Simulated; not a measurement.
Theory: DFT PBE, scalar-relativistic, plane waves, PAW. Settings: cutoff 420 eV, Γ-centred meshes spaced at most about 0.3 Å⁻¹ (2π included), Gaussian smearing. No spin polarisation.

All energies are static (0 K, no zero-point motion).

Two forms of Cd3SeS2 were relaxed alike.

A. Space group P3m1 (No. 156), trigonal, a = 4.252 Å, c = 10.428 Å. Cd on its first site is surrounded by 3 S at 2.59 Å and 1 Se at 2.68 Å; around Cd on its second site lie 4 S at 2.57–2.59 Å; Cd on its third site has 1 S at 2.56 Å and 3 Se at 2.65 Å; around Se lie 4 Cd at 2.65–2.68 Å; S on its first site is surrounded by 4 Cd at 2.57–2.59 Å; 1 more site not described.

B. Space group I-4m2 (No. 119), tetragonal, a = 4.255 Å, c = 18.031 Å. Cd on a site of symmetry 2mm has 2 S at 2.58 Å and 2 Se at 2.66 Å; Cd on a site of symmetry -4m2 has 4 S at 2.58 Å; around Se lie 4 Cd at 2.66 Å; S has 4 Cd at 2.58 Å.

Question: Which placement of the atoms is lower in energy, and by how much?

Answer: They are level within the accuracy (3 meV/atom apart, with B the lower in these runs). The two share one framework of sites and differ in which element sits where. A has Se and S ordered on zinc blende sites, space group P3m1 (No. 156), 27.2 Å³/atom and a gap of 0.66 eV on its mesh; B has Se and S ordered on zinc blende sites, space group I-4m2 (No. 119), 27.2 Å³/atom and a gap of 0.80 eV. Counting S or Se atoms around Cd (for each partner element, those within 1.25 times its shortest distance or 1.15 times the sum of covalent radii, where it is the nearest in units of that sum or under 1.3), A and B both have Cd 4. Both come from invented guesses. Shaken at random and relaxed again, B came back.

Kohn–Sham gaps at this level usually fall short of measured ones. Cells without such a test can be saddle points.
